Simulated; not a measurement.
## La₃In under several functionals and dispersion corrections (calculated)

Starting cell:

```yaml
crystal:
  lattice:
    - [5.08540, 0.00000, 0.00000]
    - [0.00000, 5.08540, 0.00000]
    - [0.00000, 0.00000, 5.08540]
  atoms:
    - { symbol: La, position: [0.00000, 0.50000, 0.50000] }
    - { symbol: La, position: [0.50000, 0.50000, 0.00000] }
    - { symbol: La, position: [0.50000, 0.00000, 0.50000] }
    - { symbol: In, position: [0.00000, 0.00000, 0.00000] }
```

Plane waves and PAW, scalar-relativistic (no spin–orbit coupling), 6×6×6 k-mesh. No spin polarisation. In the setting of the table the starting cell (space group Pm-3m) has 5.085 × 5.085 × 5.085 Å. Each functional was followed to zero pressure by scaling the cell, shape and atoms held, then fitted over four more volumes within ±4 % of it.

(1) Order the functionals by equilibrium volume, smallest first.
A. PBE + D3(BJ)
B. BLYP + D3(BJ)
C. r2SCAN + D3(BJ)-ATM
D. PBE + D4
E. RPBE

(2) What are the cells and stiffnesses?

## Answers

(1) B (30.55 Å³/atom), A (30.87 Å³/atom), D (31.30 Å³/atom), C (32.02 Å³/atom), E (33.96 Å³/atom).

(2) 
```csv
functional,V0 (Å³/atom),cell,B0 (GPa),B′ from the pressures,gap on the mesh,cutoff (eV)
PBE + D3(BJ),30.87,4.979 × 4.979 × 4.979 Å,44,3.9,zero (metallic on this mesh),420
BLYP + D3(BJ),30.55,4.962 × 4.962 × 4.962 Å,46,4.0,zero (metallic on this mesh),420
r2SCAN + D3(BJ)-ATM,32.02,5.041 × 5.041 × 5.041 Å,41,3.2,zero (metallic on this mesh),500
RPBE,33.96,5.141 × 5.141 × 5.141 Å,34,3.8,zero (metallic on this mesh),420
PBE + D4,31.30,5.002 × 5.002 × 5.002 Å,43,4.2,zero (metallic on this mesh),420
```

The volumes span 11.2 %, from BLYP + D3(BJ) to RPBE, and the stiffness falls as the cell grows. Pairwise dispersion terms leave out the screening by a metal's electrons, and so tend to pull metals in too far.

Points behind the fit for PBE + D4:

```csv
V (Å³/atom),E − Emin (meV/atom),P (GPa)
30.042,7.21,1.91
30.668,1.76,0.91
31.294,0.00,0.01
31.920,1.60,-0.80
32.546,6.24,-1.52
```

La₃In comes out as a soft metal with every functional, as expected for large La atoms sharing a dilute valence density of La 5d and 6s and In 5p character. The bulk modulus falls in step with increasing volume across all five rows, from 46 to 34 GPa: a larger cell holds a thinner bonding electron density, which resists compression less. Much of the spread in stiffness therefore probably follows from the spread in volume.

The two PBE rows isolate the dispersion model. Going from D3(BJ) to D4 expands the cell from 30.87 to 31.30 Å³/atom, possibly because D4's charge-dependent coefficients weaken the attraction between electron-poor La atoms. BLYP by itself usually gives overlarge metal cells, so its place as the smallest here suggests that its dispersion term overcompensates. RPBE's large cell fits its exchange, which favours inhomogeneous densities, but the missing dispersion term may contribute as much. The metallic result alone says nothing about the strength of the superconductivity known in this compound.

Run times: 30 of the runs behind this (inputs of 4 atoms) took 1.3 to 3.6 s of wall time each (median 1.4 s), on 4 threads of Arm Neoverse V2. Launch command: `dft run input.yaml --threads 4 --pin off --max-ram 6144MiB --backend cpu --events-out ev --progress --plain --runs-dir out`. The hosts were shared, so the times are rough. The program was a development build.
